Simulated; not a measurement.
Method: DFT PBE, scalar-relativistic, plane waves, PAW. All cells share a 420 eV cutoff and Γ-centred k meshes spaced at most about 0.3 Å⁻¹ (about 0.25 or finer for metals, 2π included). No spin polarisation.

Temperature and zero-point effects are left out.

Compare these two cells of InBi3O, each relaxed at this level.

A.

```cif
data_structure
_symmetry_space_group_name_H-M 'Pm-3m'
_symmetry_Int_Tables_number 221
_cell_length_a 5.0598
_cell_length_b 5.0598
_cell_length_c 5.0598
_cell_angle_alpha 90.000
_cell_angle_beta 90.000
_cell_angle_gamma 90.000
_cell_volume 129.54
loop_
_atom_site_label
_atom_site_type_symbol
_atom_site_symmetry_multiplicity
_atom_site_Wyckoff_symbol
_atom_site_fract_x
_atom_site_fract_y
_atom_site_fract_z
_atom_site_occupancy
In1 In 1 a 0.00000 0.00000 0.00000 1
Bi1 Bi 3 c 0.00000 0.50000 0.50000 1
O1 O 1 b 0.50000 0.50000 0.50000 1
```

B.

```cif
data_structure
_symmetry_space_group_name_H-M 'P4/nmm:1'
_symmetry_Int_Tables_number 129
_cell_length_a 3.9207
_cell_length_b 3.9207
_cell_length_c 16.5973
_cell_angle_alpha 90.000
_cell_angle_beta 90.000
_cell_angle_gamma 90.000
_cell_volume 255.13
loop_
_atom_site_label
_atom_site_type_symbol
_atom_site_symmetry_multiplicity
_atom_site_Wyckoff_symbol
_atom_site_fract_x
_atom_site_fract_y
_atom_site_fract_z
_atom_site_occupancy
In1 In 2 c 0.50000 0.00000 0.93686 1
Bi1 Bi 2 c 0.50000 0.00000 0.68625 1
Bi2 Bi 2 c 0.00000 0.50000 0.56012 1
Bi3 Bi 2 c 0.00000 0.50000 0.80030 1
O1 O 2 a 0.50000 0.50000 0.00000 1
```

Task: Which form is favoured at zero pressure, and by what margin per atom?

Result: B is lower, by 258 meV/atom. A has the antiperovskite type, space group Pm-3m (No. 221), 25.9 Å³/atom and no gap on its mesh; B has space group P4/nmm (No. 129), 25.5 Å³/atom and no gap. Counting Bi or In atoms around O (for each partner element, those within 1.25 times its shortest distance or 1.15 times the sum of covalent radii, where it is the nearest in units of that sum or under 1.3; the shortest distance is added where it exceeds 1.18 times the sum of covalent radii), A has O 6 from 2.5 Å and B has O 4. In A, In is surrounded by 12 Bi at 3.58 Å; Bi is surrounded by 2 O at 2.53 Å, 4 In at 3.58 Å and 8 Bi at 3.58 Å; around O lie 6 Bi at 2.53 Å. In B, In is surrounded by 4 O at 2.22 Å, 4 In at 3.48 Å, 4 Bi at 3.58 Å, 4 In at 3.92 Å and 2 Bi at 4.16–4.36 Å; Bi on its first site is surrounded by 8 Bi at 3.36–3.47 Å, 5 Bi at 3.92–4.09 Å and 1 In at 4.16 Å; O is surrounded by 4 In at 2.22 Å, 4 O at 2.77 Å and 4 Bi at 3.85 Å; 2 more sites not described. Both come from invented guesses.

Spin–orbit coupling, which can matter for Bi, is left out. Cells relaxed within their symmetry can be saddle points.
